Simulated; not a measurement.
Level of theory: DFT PBE, scalar-relativistic, plane waves, PAW. All cells share a 420 eV cutoff and Γ-centred k meshes spaced at most about 0.3 Å⁻¹ (about 0.25 or finer for metals, 2π included). No spin polarisation in the final relaxations.

All energies are static (0 K, no zero-point motion). All come from trial cells, and lower structures may exist.

Question: These unrelaxed guesses for Sn2SeS3 are each relaxed within their symmetry. Order them by the energy at which they end, lowest first.
A.

```
Sn Se S
1.0
     3.10552    1.79297    4.55588
    -3.10552    1.79297    4.55588
     0.00000   -3.58594    4.55588
Sn Se S
2 1 3
Direct
  0.62678 0.62678 0.62678
  0.37322 0.37322 0.37322
  0.00000 0.00000 0.00000
  0.00000 0.50000 0.00000
  0.50000 0.00000 0.00000
  0.00000 0.00000 0.50000
```

B.

```
Sn Se S
1.0
     4.11016    0.00000    0.00000
     0.00000    4.11016    0.00000
     0.00000    0.00000    9.06741
Sn Se S
2 1 3
Direct
  0.50000 0.00000 0.73919
  0.00000 0.50000 0.26081
  0.50000 0.50000 0.00000
  0.50000 0.00000 0.38377
  0.00000 0.50000 0.61623
  0.00000 0.00000 0.00000
```

C.

```
Sn Se S
1.0
     4.48134    0.00000    0.00000
    -2.24067    3.88095    0.00000
     0.00000    0.00000    7.50821
Sn Se S
2 1 3
Direct
  0.66667 0.33333 0.70070
  0.33333 0.66667 0.29930
  0.00000 0.00000 0.00000
  0.66667 0.33333 0.34622
  0.33333 0.66667 0.65378
  0.00000 0.00000 0.50000
```

D.

```
Sn Se S
1.0
     6.96003    0.00000    0.00000
    -3.48002    6.02757    0.00000
     0.00000    0.00000    3.66134
Sn Se S
2 1 3
Direct
  0.33333 0.66667 0.50000
  0.66667 0.33333 0.50000
  0.00000 0.00000 0.50000
  0.50000 0.50000 0.00000
  0.50000 0.00000 0.00000
  0.00000 0.50000 0.00000
```

Answer: B (ends in P-4m2, 0 meV/atom), C (ends in P-3m1, 142 meV/atom), A (ends in R-3m, 172 meV/atom), D (ends in P6/mmm, 0.31 eV/atom).

No dispersion correction is applied, so the spacing and binding between layers, chains or molecules are poorly described (P-4m2), and this can change margins and order among such cells. A magnetic state wasn't ruled out in cells without spin, among them P6/mmm. Cells relaxed within their symmetry can be saddle points. Some candidate types were left out of the draw beforehand, so a known form may be missing.

Cost: 4 of the runs behind this (PBE cell relaxation; inputs of 6 atoms) took 72 s to 5.8 min of wall time each, on one thread of Intel Xeon at 2.5 GHz (Skylake/Cascade Lake). Launch command: `dft run input.yaml --threads 1 --pin off --max-ram 2560MiB --backend cpu --events-out ev --progress --plain --runs-dir out`. The hosts were shared with other jobs. The program was a development build.
